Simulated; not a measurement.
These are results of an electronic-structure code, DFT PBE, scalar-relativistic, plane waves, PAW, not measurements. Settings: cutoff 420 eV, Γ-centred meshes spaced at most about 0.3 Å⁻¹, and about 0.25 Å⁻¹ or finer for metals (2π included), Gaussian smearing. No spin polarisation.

Each guess is relaxed in cell and atoms at zero pressure, on a coarse mesh first where it starts far from rest and then on a converged one. The steps can't lower the symmetry of the start, but it can rise. Energies are static (0 K, no zero-point motion).

Two unrelaxed guesses for HfZrGe4:

A.

```cif
data_structure
_symmetry_space_group_name_H-M 'F-43m'
_symmetry_Int_Tables_number 216
_cell_length_a 7.5520
_cell_length_b 7.5520
_cell_length_c 7.5520
_cell_angle_alpha 90.000
_cell_angle_beta 90.000
_cell_angle_gamma 90.000
_cell_volume 430.72
loop_
_atom_site_label
_atom_site_type_symbol
_atom_site_symmetry_multiplicity
_atom_site_Wyckoff_symbol
_atom_site_fract_x
_atom_site_fract_y
_atom_site_fract_z
_atom_site_occupancy
Zr1 Zr 4 b 0.50000 0.00000 0.00000 1
Hf1 Hf 4 d 0.25000 0.25000 0.75000 1
Ge1 Ge 16 e 0.37487 0.37487 0.12513 1
```

B.

```cif
data_structure
_symmetry_space_group_name_H-M 'P4/mmm'
_symmetry_Int_Tables_number 123
_cell_length_a 4.6544
_cell_length_b 4.6544
_cell_length_c 6.5633
_cell_angle_alpha 90.000
_cell_angle_beta 90.000
_cell_angle_gamma 90.000
_cell_volume 142.18
loop_
_atom_site_label
_atom_site_type_symbol
_atom_site_symmetry_multiplicity
_atom_site_Wyckoff_symbol
_atom_site_fract_x
_atom_site_fract_y
_atom_site_fract_z
_atom_site_occupancy
Zr1 Zr 1 d 0.50000 0.50000 0.50000 1
Hf1 Hf 1 a 0.00000 0.00000 0.00000 1
Ge1 Ge 4 i 0.50000 0.00000 0.74904 1
```

Question: Which guess leads to the lower structure, and by how much?

Answer: B ends lower, by 57 meV/atom. A: F-43m at 17.9 Å³/atom → F-43m at 18.8 Å³/atom; B: P4/mmm at 23.7 Å³/atom → P4/mmm at 22.2 Å³/atom. Counting Ge atoms around Hf and Zr (those within 1.25 times the shortest such distance or 1.15 times the sum of covalent radii, 1.27 where that leaves under three), the end of A has Hf 12, Zr 12 and the end of B has Hf 8, Zr 8. End of A. Conventional cell: a = 7.672 Å. Zr is surrounded by 12 Ge at 3.18 Å and 4 Hf at 3.32 Å; Hf has 12 Ge at 3.18 Å and 4 Zr at 3.32 Å; Ge has 6 Ge at 2.71–2.72 Å, 3 Hf at 3.18 Å and 3 Zr at 3.18 Å. End of B. Conventional cell: a = 4.913 Å, c = 5.524 Å. Zr has 8 Ge at 2.83 Å; Hf has 8 Ge at 2.81 Å; around Ge lie 2 Ge at 2.71–2.81 Å, 2 Hf at 2.81 Å, 2 Zr at 2.83 Å and 4 Ge at 3.47 Å.

Ends held by symmetry can be saddle points. Neither end is the lowest form computed: that has space group P6/mmm (No. 191) and lies 39 meV/atom below the better end. Spin–orbit coupling, which can matter for Hf, is left out. Some structure types and database cells were kept out of the candidates from the start, so a known form may be missing.
